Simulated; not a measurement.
Which arrangement of a defect in spinel MgGa2O4 is lowest?

Calculated with an electronic-structure code (density functional theory, PAW, plane waves); no spin–orbit coupling unless a column names it. Supercell Mg8Ga14O32Sb2, charge 0, a = 8.360 Å, b = 8.360 Å, c = 8.360 Å, α = 90.00°, β = 90.00°, γ = 90.00°, the single k point (¼, ¼, ¼) without its symmetry partners. All starts hold the same atoms, so total energies compare directly. Each was relaxed with PBEsol in a fixed cell; other functionals are single points on PBEsol atoms.

Starts (places in fractions of the cell):
- start 1: Sb started on a Ga site and Sb started on a Ga site, 2.96 Å apart on the ideal sites at (0.500, 0.500, 0.500; 0.250, 0.250, 0.500)
- start 2: Sb started on a Ga site and Sb started on a Ga site, 5.91 Å apart on the ideal sites at (0.500, 0.500, 0.500; 0.500, 0.000, 0.000)
- start 3: Sb started on a Ga site and Sb started on a Ga site, 5.12 Å apart on the ideal sites at (0.500, 0.500, 0.500; 0.750, 0.250, 0.000)

Question: Which start is likely to end lowest, and by about how much?

Answer: PBEsol: start 1, by 0.06 eV over the next; r²SCAN: start 1, by 0.29 eV over the next.

```csv
start,PBEsol energy above the lowest (eV),r²SCAN energy above the lowest (eV),"moment (μB; PBEsol, r²SCAN)",nearest atoms at the end (Å)
start 1,0.00,0.00,0 (no spin),"O 2.06, O 2.08, O 2.19, O 2.22"
start 2,0.67,0.88,0 (no spin),"O 2.09, O 2.12, O 2.21, O 2.25"
start 3,0.06,0.29,0 (no spin),"O 2.18, O 2.18, O 2.24, O 2.24"
```

The functionals agree on the lowest. By r²SCAN the Boltzmann weight of the second against the lowest is about 0.04 at 1000 K, before site counts and vibrations. By r²SCAN, against the pair started farthest apart (start 2), the nearest (start 1) lies 0.88 eV lower; the far pair isn't yet free of its partner and images.

Nearest atoms count from the first placed atom, else from the first vacant site. Each end is a point of small forces, not tested as a minimum, and a lower structure may exist that no start reached.

Timing: 6 timed runs behind this (inputs of 56 atoms) took 26 to 82 s of wall time each (median 36 s), on 7 threads of Arm Neoverse V2. Of these: r2SCAN single point (3 runs), 26 to 27 s each; PBEsol relaxation (2 runs), 45 to 82 s each. Launch command: `dft run in.yaml --threads 7 --pin off --max-ram 13300MiB --runs-dir r --events-out ev --progress --plain`. The times give a sense of scale, and aren't a controlled comparison. The hosts were shared, and the program was a development build.
